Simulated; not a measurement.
Level of theory: DFT PBE, scalar-relativistic, plane waves, PAW. Settings: cutoff 420 eV, Γ-centred meshes spaced at most about 0.3 Å⁻¹, and about 0.25 Å⁻¹ or finer for metals (2π included), Gaussian smearing. No spin polarisation.

All energies are static (0 K, no zero-point motion).

Question: Order these relaxed structures of Be3AgS4 by energy, lowest first, with the energy over the lowest of them.
A.

Space group I-43m (No. 217). a = 6.179 Å, b = 6.179 Å, c = 6.179 Å, α = 90.00°, β = 90.00°, γ = 90.00°
```
atom  site  symmetry       x       y       z
  Be    6b     -42.m  0.0000  0.0000  0.5000
  Ag    2a      -43m  0.0000  0.0000  0.0000
   S    8c       .3m  0.7772  0.2228  0.2228
```

B.

Space group Im-3m (No. 229). a = 6.126 Å, b = 6.126 Å, c = 6.126 Å, α = 90.00°, β = 90.00°, γ = 90.00°
```csv
atom,site,symmetry,x,y,z
Be,6b,4/mm.m,0.5000,0.0000,0.0000
Ag,2a,m-3m,0.0000,0.0000,0.0000
S,8c,.-3m,0.2500,0.2500,0.2500
```

C.

Space group Pm-3m (No. 221). a = 4.855 Å, b = 4.855 Å, c = 4.855 Å, α = 90.00°, β = 90.00°, γ = 90.00°
| atom | site | symmetry | x | y | z |
| --- | --- | --- | --- | --- | --- |
| Be | 3c | 4/mm.m | 0.0000 | 0.5000 | 0.5000 |
| Ag | 1b | m-3m | 0.5000 | 0.5000 | 0.5000 |
| S | 3d | 4/mm.m | 0.5000 | 0.0000 | 0.0000 |
| S | 1a | m-3m | 0.0000 | 0.0000 | 0.0000 |

Answer: C (0 meV/atom), A (193 meV/atom), B (262 meV/atom). Counting S atoms around Ag and Be (those within 1.25 times the shortest such distance or 1.15 times the sum of covalent radii, 1.27 where that leaves under three; a plus sign parts nearer from farther groups; the shortest distance is added where it exceeds 1.18 times the sum of covalent radii): C has Be 4 from 2.4 Å, Ag 12+8 from 3.4 Å; A has Be 8 from 2.6 Å, Ag 4+4; B has Be 8 from 2.7 Å, Ag 8. All come from invented guesses. Even the lowest of the cells shown lies +0.26 eV/atom against the elements.

In Pm-3m, I-43m, Im-3m an odd number of electrons in the primitive cell allows no gap without spin; a larger cell or a magnetic state could open one. A magnetic state wasn't ruled out in cells without spin, among them Pm-3m, I-43m, Im-3m. Cells relaxed within their symmetry can be saddle points. Some types were kept out of the candidates beforehand, so the set may lack a known form.
